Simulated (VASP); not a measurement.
Write the native input for VASP 6.6.1 that does the following.

```
Task                   : single point
Functional             : PBE
Potentials or basis    : VASP PAW PBE potentials, release 64 (Ni, Cu)
Cutoff                 : 520 eV
k mesh                 : 16 × 16 × 12
Occupations            : gaussian, width 0.1 eV
Spin                   : collinear spin, typed start
Starting moments       : [0.34, 0.0] μB
Dipole correction      : no
Further INCAR settings : ALGO = Normal; EDIFF = 1e-06; NBANDS = 22
```

The structure of CuNi lies in POSCAR:

```
CuNi
1.0
    2.5082169582      0.0000000000      0.0000000000
    0.0000000000      2.5082169582      0.0000000000
    0.0000000000      0.0000000000      3.6036421011
Ni Cu
1 1
Direct
    0.0000000000      0.0000000000      0.0000000000
    0.5000000000      0.5000000000      0.5000000000
```

The cell was built by a generator and needn't be a form met in nature.

The input as run:

INCAR

```
SYSTEM = CuNi
ALGO     = Normal         ! electronic algorithm
EDIFF    = 1E-6           ! SCF threshold, eV
ENCUT    = 520            ! plane-wave cutoff, eV
GGA      = PE             ! functional
ISIF     = 2              ! what is computed and relaxed
ISMEAR   = 0              ! smearing method
ISPIN    = 2              ! spin polarisation
LASPH    = .True.         ! aspherical terms in the spheres
LCHARG   = .False.        ! write CHGCAR
LMAXMIX  = 4              ! l up to which the mixer works
LORBIT   = 11             ! projections on sites
LREAL    = .False.        ! projectors in reciprocal space
LWAVE    = .False.        ! write WAVECAR
MAGMOM   = 0.34 0         ! initial moments
NBANDS   = 22             ! bands
NELM     = 150            ! most SCF steps
PREC     = Accurate       ! precision mode
SIGMA    = 0.1            ! smearing width, eV
```

KPOINTS

```
k-points
0
Gamma
  16 16 12
  0 0 0
```

Potentials or basis: VASP PAW PBE potentials, release 64 (Ni, Cu).

Command:

```sh
$ cat potpaw_PBE.64/Ni/POTCAR potpaw_PBE.64/Cu/POTCAR > POTCAR
$ mpirun -np 1 vasp_std > vasp.out
```

It gave:

* Pressure: 0.4 GPa
* Band gap on the k mesh: none (metal or under the smearing width)
* Net moment: 0.00 μB per cell
* Valence electrons inside the program's atomic spheres: Ni 9.27; Cu 10.03

Wall time 3 min on 1 thread of Intel(R) Xeon(R) 6975P-C (Granite Rapids), on a shared host, peak memory 0.34 GiB.
